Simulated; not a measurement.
All numbers below come from an electronic-structure code, DFT PBE, scalar-relativistic, plane waves, PAW. All cells share a 420 eV cutoff and Γ-centred k meshes spaced at most about 0.3 Å⁻¹ (about 0.25 or finer for metals, 2π included). No spin polarisation.

All energies are static (0 K, no zero-point motion).

Compare these two cells of ZnGa2O2, each relaxed at this level.

A.

```cif
data_structure
_symmetry_space_group_name_H-M 'I4_1/amd:1'
_symmetry_Int_Tables_number 141
_cell_length_a 5.4104
_cell_length_b 5.4104
_cell_length_c 18.3643
_cell_angle_alpha 90.000
_cell_angle_beta 90.000
_cell_angle_gamma 90.000
_cell_volume 537.57
loop_
_atom_site_label
_atom_site_type_symbol
_atom_site_symmetry_multiplicity
_atom_site_Wyckoff_symbol
_atom_site_fract_x
_atom_site_fract_y
_atom_site_fract_z
_atom_site_occupancy
Zn1 Zn 4 a 0.00000 0.00000 0.00000 1
Ga1 Ga 8 c 0.00000 0.25000 0.12500 1
O1 O 8 e 0.50000 0.50000 0.30424 1
```

B.

```cif
data_structure
_symmetry_space_group_name_H-M 'I4/mcm'
_symmetry_Int_Tables_number 140
_cell_length_a 6.7413
_cell_length_b 6.7413
_cell_length_c 7.5451
_cell_angle_alpha 90.000
_cell_angle_beta 90.000
_cell_angle_gamma 90.000
_cell_volume 342.89
loop_
_atom_site_label
_atom_site_type_symbol
_atom_site_symmetry_multiplicity
_atom_site_Wyckoff_symbol
_atom_site_fract_x
_atom_site_fract_y
_atom_site_fract_z
_atom_site_occupancy
Zn1 Zn 4 a 0.00000 0.00000 0.25000 1
Ga1 Ga 8 h 0.84172 0.34172 0.50000 1
O1 O 8 h 0.36404 0.86404 0.50000 1
```

Problem. Which form is favoured at zero pressure, and by what margin per atom?

Solution. B is lower, by 160 meV/atom. A has space group I4_1/amd (No. 141), 26.9 Å³/atom and a gap of 0.62 eV on its mesh; B has space group I4/mcm (No. 140), 17.1 Å³/atom and no gap. Counting O atoms around Ga and Zn (those within 1.25 times the shortest such distance or 1.15 times the sum of covalent radii; a plus sign parts nearer from farther groups; the shortest distance is added where it is long for a bond), A has Zn 4+2 from 2.9 Å, Ga 2 and B has Zn 8 from 3.2 Å, Ga 3. In A, Zn has 4 Ga at 2.66 Å and 4 O at 2.88 Å; Ga is surrounded by 2 O at 1.88 Å and 2 Zn at 2.66 Å; O has 2 Ga at 1.88 Å and 2 Zn at 2.88 Å. In B, around Zn lie 8 Ga at 3.16 Å and 8 O at 3.23 Å; Ga is surrounded by 3 O at 1.96–1.99 Å, 1 Ga at 3.02 Å and 4 Zn at 3.16 Å; O has 3 Ga at 1.96–1.99 Å, 1 O at 2.59 Å and 4 Zn at 3.23 Å. Both come from invented guesses.

No dispersion correction is applied, so the spacing and binding between layers, chains or molecules are poorly described (I4/mcm), and this can change margins and order among such cells. Kohn–Sham gaps at this level usually fall short of measured ones. Cells relaxed within their symmetry can be saddle points.

B is clearly favoured over A, and it is also much denser, so pressure should reinforce the preference. The likeliest reason is the Ga–O network: each Ga has three close O neighbours in B but only two in A, and this gain probably outweighs the loss of A's shorter Zn–Ga contacts. Dispersion attraction would usually favour the denser cell too, so its absence is unlikely to explain B's lead.

In neither cell does Zn form normal Zn–O bonds; its nearest O atoms lie far beyond the distances usual in zinc oxides. The composition is oxygen-poor, so electrons remain on the metals once the oxide states are filled. In A they may be held partly in Zn–Ga bonding states, consistent with its gap, whereas in B they probably occupy more delocalised metal s and p states. Neither cell therefore looks like a conventional Zn(II) oxide, and the ordering does not show that B would survive against separation into metal and gallium oxide.
